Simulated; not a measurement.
Level of theory: DFT PBE, scalar-relativistic, plane waves, PAW. All cells share a 420 eV cutoff and Γ-centred k meshes spaced at most about 0.3 Å⁻¹ (about 0.25 or finer for metals, 2π included). Spin is collinear.

Temperature and zero-point effects are left out.

Two relaxed structures of ZrNbSe3:

A. (parallel moments up to 1.4 μB)

```xyz
5
Lattice="4.9888 0.0000 0.0000 0.0000 4.9888 0.0000 0.0000 0.0000 4.9888" Properties=species:S:1:pos:R:3 pbc="T T T"
Zr    2.4944    2.4944    2.4944
Nb    0.0000    0.0000    0.0000
Se    2.4944    0.0000    0.0000
Se    0.0000    0.0000    2.4944
Se    0.0000    2.4944    0.0000
```

B. (parallel moments up to 2.9 μB, small opposite ones on other atoms)

```xyz
5
Lattice="5.1435 0.0000 0.0000 0.0000 5.1435 0.0000 0.0000 0.0000 5.1435" Properties=species:S:1:pos:R:3 pbc="T T T"
Zr    2.5717    2.5717    2.5717
Nb    0.0000    0.0000    0.0000
Se    2.5717    2.5717    0.0000
Se    0.0000    2.5717    2.5717
Se    2.5717    0.0000    2.5717
```

**Question.** Which placement of the atoms is lower in energy, and by how much?

**Answer.** A is lower, by 120 meV/atom. The two share one framework of sites and differ in which element sits where. A has the cubic perovskite type, space group Pm-3m (No. 221), 24.8 Å³/atom and no gap on its mesh; B has the cubic perovskite type, space group Pm-3m (No. 221), 27.2 Å³/atom and no gap. Counting Se atoms around Nb and Zr (those within 1.25 times the shortest such distance or 1.15 times the sum of covalent radii, 1.27 where that leaves under three; the shortest distance is added where it exceeds 1.18 times the sum of covalent radii), A has Zr 12 from 3.5 Å, Nb 6 and B has Zr 6, Nb 12 from 3.6 Å. The denser one is the lower, and pressure would at first widen the difference. In A, Zr has 12 Se at 3.53 Å; around Nb lie 6 Se at 2.49 Å; Se is surrounded by 2 Nb at 2.49 Å, 4 Zr at 3.53 Å and 8 Se at 3.53 Å. In B, around Zr lie 6 Se at 2.57 Å; Nb has 12 Se at 3.64 Å; Se is surrounded by 2 Zr at 2.57 Å, 4 Nb at 3.64 Å and 8 Se at 3.64 Å. Both come from invented guesses. The lowest form computed isn't among them: it has space group P-6m2 (No. 187), 25.1 Å³/atom and lies 0.63 eV/atom below the best shown.

Another magnetic order may lie lower.
